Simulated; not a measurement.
Write the native input for the program that does the following.

- Task: single point
- Functional: PBE
- Potentials or basis: built-in PAW
- Cutoff: 420 eV (not typed: the program's choice for these potentials)
- k mesh: 10 × 10 × 10
- Occupations: gaussian, width 0.024 eV
- Spin: no spin polarisation

The system is SiC.

```xyz
2
Lattice="0.0000 2.4175 2.4175 2.4175 0.0000 2.4175 2.4175 2.4175 0.0000" Properties=species:S:1:pos:R:3 pbc="T T T"
Si    0.0000    0.0000    0.0000
C     2.4175    2.4175    2.4175
```

The cell was built by a generator and needn't be a form met in nature.

The input as run:

input.yaml

```yaml
crystal:
  lattice:
    - [0.0, 2.41751191, 2.41751191]
    - [2.41751191, 0.0, 2.41751191]
    - [2.41751191, 2.41751191, 0.0]
  atoms:
    - { symbol: Si, position: [0.0, 0.0, 0.0] }
    - { symbol: C, position: [0.5, 0.5, 0.5] }
hamiltonian:
  xc: pbe
  pseudopotentials: { kind: paw }
kpoints:
  mp_grid: { grid: [10, 10, 10] }
scf:
  occupations: { method: gaussian, width: 0.024 }
output:
  forces: true
  stress: true
  eigenvalues: true
```

Potentials or basis: built-in PAW.

The run is started by

```sh
$ dft run input.yaml --threads 2 --pin off --max-ram 5632MiB --backend cpu --events-out ev --progress --plain --runs-dir out
```

Results of the run:

* Pressure: -38.4 GPa
* Band gap on the k mesh: none (metal or under the smearing width)

Caveat: the pressure on the cell as given is tens of GPa.

Run time: 0.43 s on 2 threads of Arm Neoverse V2, with other jobs on the host, peak memory 0.26 GiB.
